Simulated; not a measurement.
Level of theory: DFT PBE, scalar-relativistic, plane waves, PAW. All cells share a 420 eV cutoff and Γ-centred k meshes spaced at most about 0.3 Å⁻¹ (about 0.25 or finer for metals, 2π included). Spin is collinear.

All energies are static (0 K, no zero-point motion).

Compare these two cells of VIn₂S₃, each relaxed at this level.

A. (parallel moments up to 2.1 μB)

```
CELL_PARAMETERS angstrom
3.53115 -5.84239 0.00000
3.53115 5.84239 0.00000
-2.19697 0.00000 6.14728
ATOMIC_POSITIONS crystal
In 0.41675 0.58325 0.25000
In 0.58325 0.41675 0.75000
In 0.75414 0.24585 0.25000
In 0.24585 0.75414 0.75000
V 0.91983 0.08017 0.75000
V 0.08017 0.91983 0.25000
S 0.50000 0.00000 0.50000
S 0.00000 0.50000 0.00000
S 0.86226 0.73226 0.49654
S 0.73226 0.86226 0.99654
S 0.26774 0.13774 0.00346
S 0.13774 0.26774 0.50346
```

B. (parallel moments up to 2.0 μB)

```
CELL_PARAMETERS angstrom
3.75768 0.00000 0.00000
-1.87884 3.25424 0.00000
0.00000 0.00000 12.12909
ATOMIC_POSITIONS crystal
In 0.33333 0.66667 0.60765
In 0.33333 0.66667 0.37288
V 0.00000 0.00000 0.09410
S 0.66667 0.33333 0.71198
S 0.66667 0.33333 0.24498
S 0.33333 0.66667 0.01741
```

Task: Which is lower in energy, and by how much?

Result: A is lower, by 40 meV/atom. A has In and V ordered on rock salt sites, space group C2/c (No. 15), 21.1 Å³/atom and no gap on its mesh; B has space group P3m1 (No. 156), 24.7 Å³/atom and no gap. Counting S atoms around In and V (those within 1.25 times the shortest such distance or 1.15 times the sum of covalent radii, 1.27 where that leaves under three; a plus sign parts nearer from farther groups), A has V 4+2, In 4+2 and B has V 3+3, In 3. Both come from invented guesses. The lowest form computed isn't among them: it has In and V ordered on rock salt sites, space group C2/m (No. 12), 21.5 Å³/atom and lies 77 meV/atom below the best shown.

Weakly bound directions are ill-defined at this level, which has no dispersion term (P3m1), and this can change margins and order among such cells. No Hubbard U is applied to the 3d shell of V. The magnetic state reached may not be the lowest. Cells relaxed within their symmetry can be saddle points. Some structure types and database cells were kept out of the candidates from the start, so a known form may be missing.
